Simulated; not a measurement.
**YN in the PbO-type structure: what the numbers say**

Level of theory: DFT, PBEsol, scalar-relativistic, no spin polarisation; plane waves to 420 eV with PAW datasets, 8×8×10 k-mesh, Gaussian smearing of 0.05 eV; PAW files: the program's generated set soft_2.

The start was a prototype's sites filled with these elements. The Crystallography Open Database lists the compound in space group Fm-3m (rock salt), so this is a trial structure.

The relaxed structure (symmetry read at 0.01 Å). Symmetry: P4/nmm, No. 129, tetragonal system. The conventional cell has a = 4.214 Å, b = 4.214 Å, c = 3.379 Å, α = 90.00°, β = 90.00°, γ = 90.00°. Y (site symmetry 4mm) has 4 N at 2.28 Å as nearest neighbours. N (site symmetry -4m2) has 4 Y at 2.28 Å as nearest neighbours. (Shells end 15 % past the nearest neighbour.)

Task: Should it be a metal or an insulator?

Result: Formal charges Y³⁺, N³⁻ balance and leave closed shells on every ion, so a band insulator is expected, and the gap is 1.03 eV.

Task: What kind of gap is it?

Result: It is indirect: 1.03 eV, against 1.36 eV for the smallest direct gap. Within 0.6 eV of the edges the projected states are 89 % N 2p at the top of the valence band and 66 % Y 4d at the bottom of the conduction band. Crossing the gap moves an electron from the anion's filled p shell to the metal's empty orbitals, as in polar semiconductors.

Task: How stiff is it, in energy terms?

Result: B0·V0 = 55.5 GPa × 15.01 Å³ = 5.20 eV/atom sets the scale: near the minimum ΔE ≈ ½ B0 V0 x², with x = V/V0 − 1, and a pressure of 0.6 GPa squeezes the volume by about 1 %. At the ends of the curve: x = −4.0 % predicts 4.2 meV/atom and the run gives 4.7; x = +4.0 % predicts 4.1 meV/atom and the run gives 3.7. Compression costs more and expansion less than the parabola says, since the crystal stiffens as it shrinks; B0′ measures that.

All results together:

| Item | Value |
| --- | --- |
| Volume | 15.01 Å³/atom |
| Band gap | 1.03 eV |
| Smallest direct gap | 1.36 eV |
| Formation energy from the elements (0 K, uncorrected) | -1.36 eV/atom |
| Bulk modulus (Birch–Murnaghan) | 56 GPa |

Kohn–Sham gaps of semilocal functionals lie under measured ones, often by a third or more.

Wall-clock times with 4 atoms in the input, where recorded: PBEsol single point, 12 s; PBEsol fixed-volume relaxation (4 runs), 14 to 19 s each. They ran on 4 threads (processor not recorded). This isn't a like-for-like benchmark. The program was a development build.
